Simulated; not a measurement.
**Relaxing SiTe2**

Theory: DFT PBE, scalar-relativistic, plane waves, PAW. Cutoff 420 eV, Γ-centred k mesh, Gaussian smearing, no spin polarisation in the final step.

SiTe2 was placed on the Cu2Sb structure type (P4/nmm, No. 129), with Si in place of Sb, Te in place of Cu, at a guessed volume.

```xyz
6
Lattice="5.1215 0.0000 0.0000 0.0000 5.1215 0.0000 0.0000 0.0000 7.8144" Properties=species:S:1:pos:R:3 pbc="T T T"
Si    0.0000    2.5608    5.4701
Si    2.5608    0.0000    2.3443
Te    0.0000    0.0000    0.0000
Te    2.5608    2.5608    0.0000
Te    0.0000    2.5608    2.1099
Te    2.5608    0.0000    5.7045
```

Cell and atoms relax at zero pressure; the relaxation can't lower the symmetry of the start. After a coarse first stage the cell is made exact in the group found at 0.06 Å.

The zero of energy is the elements' standard structures at the same level; no fitted shifts are applied.

Problem. What does it relax into?

Solution. It keeps P4/nmm (No. 129), but not the shape of the type it started on. Conventional cell: a = 5.193 Å, c = 6.645 Å. Around Si lie 1 Te at 2.52 Å and 4 Te at 2.73 Å; around Te on Wyckoff site a (2 atoms of the primitive cell) lie 4 Si at 2.73 Å; around Te on Wyckoff site c (2 atoms of the primitive cell) lie 1 Si at 2.52 Å.

```cif
data_structure
_symmetry_space_group_name_H-M 'P4/nmm:1'
_symmetry_Int_Tables_number 129
_cell_length_a 5.1932
_cell_length_b 5.1932
_cell_length_c 6.6451
_cell_angle_alpha 90.000
_cell_angle_beta 90.000
_cell_angle_gamma 90.000
_cell_volume 179.22
loop_
_atom_site_label
_atom_site_type_symbol
_atom_site_symmetry_multiplicity
_atom_site_Wyckoff_symbol
_atom_site_fract_x
_atom_site_fract_y
_atom_site_fract_z
_atom_site_occupancy
Si1 Si 2 c 0.00000 0.50000 0.87476 1
Te1 Te 2 a 0.00000 0.00000 0.00000 1
Te2 Te 2 c 0.00000 0.50000 0.49578 1
```

Problem. What are its volume, energy, density and gap?

Solution. The volume per atom is 29.87 Å³, the density is 5.25 g/cm³ and the energy over the elements is 0.19 eV/atom. The gap on the 8×8×6 mesh is 0 eV (a metal).

The final run used a 8×8×6 mesh on its 6-atom cell and 0.10 eV smearing. For metals, differences of a few meV/atom aren't resolved. Spin–orbit coupling is left out. Symmetry constrained the relaxation, so the result can be a saddle point.

Cost: 4 runs of about 4.3 core-minutes in all, on Arm Neoverse V2 (shared hosts).